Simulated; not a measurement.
Method: DFT PBE, scalar-relativistic, plane waves, PAW. Cutoff 420 eV, Γ-centred meshes of about 0.25 Å⁻¹ or finer for metals and 0.3 Å⁻¹ for insulators (2π included), Gaussian smearing. Collinear spin where magnetic atoms keep a moment.

Relaxed structures of HfTi2S5, with energies over the first row. Coordination counts S atoms around Hf and Ti (those within 1.25 times the shortest such distance or 1.15 times the sum of covalent radii).

```tsv
#	form	sites	V (Å³/atom)	coordination	ΔE (meV/atom)	moments
1	P-3m1	Hf 1b; Ti 2d; S 2d, 2d, 1a	22.2	Hf 6, Ti 6	0	no moments
2	P4/mmm	Hf 1d; Ti 1a, 1c; S 4i, 1b	15.7	Hf 12, Ti 8	590	no moments
```

A further structure, relaxed alike (no moments):

```
CELL_PARAMETERS angstrom
3.52499 0.00000 0.00000
-1.76250 3.05274 0.00000
0.00000 0.00000 16.02120
ATOMIC_POSITIONS crystal
Hf 0.00000 0.00000 0.90867
Ti 0.33333 0.66667 0.49802
Ti 0.66667 0.33333 0.09541
S 0.66667 0.33333 0.41241
S 0.00000 0.00000 0.58403
S 0.00000 0.00000 0.17888
S 0.66667 0.33333 0.81611
S 0.33333 0.66667 0.00646
```

Question: Where does it fall in the ranking, and at what energy?

Answer: It falls between rows 1 and 2, 64 meV/atom above row 1, with space group P3m1 (No. 156) and 21.6 Å³/atom. Counting S atoms around Hf and Ti, this cell and row 1 both have Hf 6, Ti 6. Around Hf lie 6 S at 2.52–2.57 Å, 6 Hf at 3.52 Å and 3 Ti at 3.62 Å; Ti on its first site is surrounded by 6 S at 2.45–2.46 Å; Ti on its second site is surrounded by 6 S at 2.44–2.48 Å, 6 Ti at 3.52 Å and 3 Hf at 3.62 Å; S on its first site has 3 Ti at 2.45 Å; 4 more sites not described.

No dispersion correction is applied, so the spacing and binding between layers, chains or molecules are poorly described (P-3m1, P3m1), and this can change margins and order among such cells. Spin–orbit coupling, which can matter for Hf, is left out. Trial moments fell under 0.15 μB along the way in P-3m1 and P3m1; another start might hold them. Row 1 has imaginary phonons (to 80i cm⁻¹), so it is a saddle point at this level. A kick in its own cell came back all the same. With atoms moved at random, the further cell came back. Row 2 had no clear such test and can be a saddle point.

Wall-clock times, where recorded: PBE cell relaxation (5 runs, 8 atoms), 32 s to 3 min each on one thread; PBE phonon run, 8.9 min on 3 threads. They ran on Intel Xeon Platinum 8488C (Sapphire Rapids). Launch command of the longest: `dft run input.yaml --threads 3 --pin off --max-ram 7680MiB --backend cpu --events-out ev --progress --plain --runs-dir out`. Each time covers all that its run computed. The hosts were shared with other jobs. The program was a development build.
